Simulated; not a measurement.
Zincblende CsBr, relaxed with r2SCAN, was run under altered settings. All numbers are computed, without spin polarisation but where a row says otherwise.

```yaml
crystal:
  lattice:
    - [0.00000, 4.09177, 4.09177]
    - [4.09177, 0.00000, 4.09177]
    - [4.09177, 4.09177, 0.00000]
  atoms:
    - { symbol: Cs, position: [0.00000, 0.00000, 0.00000] }
    - { symbol: Br, position: [0.25000, 0.25000, 0.25000] }
```

The base run's other keys:
```yaml
kpoints:
  mp_grid: { grid: [2, 2, 2] }
hamiltonian:
  xc: hse06
scf:
  occupations: { method: fixed }
  n_extra_bands: 4
```

It takes 11 iterations with 2733 plane waves at 420 eV and 3 k points, and leaves a mean stress of -0.01 GPa. The gap over this mesh is 5.028 eV.

Outcomes, with energy and stress as changes against the base:

| setting | outcome | ΔF (meV/atom) | Δ mean stress (GPa) | gap on the mesh (eV) | iterations |
| --- | --- | --- | --- | --- | --- |
| hamiltonian.xc: pbe0 | converged | – | 0.0 | 5.764 | 10 |
| PBE hybrid, exx coeff 0.4, omega 0.5 1/Å | converged | – | -0.1 | 4.790 | 11 |
| PBE hybrid, exx coeff 0.4, unscreened | converged | – | -0.1 | 6.869 | 14 |
| PBE hybrid, exx coeff 1.5, omega 0.5 1/Å | refused | – | – | – | – |
| scf.mixing.beta: 5.0 | refused | – | – | – | – |
| scf.occupations: fermi_dirac 0.05 | converged | 0.0 | 0.0 | 5.028 | 11 |

A dash marks a value that wasn't obtained or can't be compared. Stress is positive in compression. The base's mesh is coarse for a hybrid, so its own values aren't converged.

- hamiltonian.xc: pbe0. The mean stress moves by 0.0 GPa and the gap on the mesh by +0.736 eV (to 5.764). It's another functional on the same cell, so totals aren't comparable.
- PBE hybrid, exx coeff 0.4, omega 0.5 1/Å. That is 40 % exact exchange, screened with ω = 0.5 1/Å, against HSE06's 25 % screened at 0.208 1/Å. The mean stress moves by -0.1 GPa and the gap on the mesh by -0.238 eV (to 4.790). Totals of different functionals aren't comparable.
- PBE hybrid, exx coeff 0.4, unscreened. That is 40 % exact exchange, at all ranges, against HSE06's 25 % screened at 0.208 1/Å. The mean stress moves by -0.1 GPa and the gap on the mesh by +1.841 eV (to 6.869). Totals of different functionals aren't comparable.
- PBE hybrid, exx coeff 1.5, omega 0.5 1/Å. The input is refused before any iteration. Error: invalid value for `hamiltonian.xc.exx.coeff`: must be finite and in (0, 1]; got 1.5
- scf.mixing.beta: 5.0. The input is refused before any iteration. Error: invalid value for `scf.mixing.beta`: must be finite and in (0, 1]; got 5

Within 1 meV an atom, 0.1 GPa and 0.005 eV of the base stay: scf.occupations: fermi_dirac 0.05.

The runs are scalar-relativistic, without spin-orbit coupling.

The stress of a hybrid is loosely converged in these runs.

The meshes of the hybrids are coarse, so their gaps aren't converged to the digits shown.
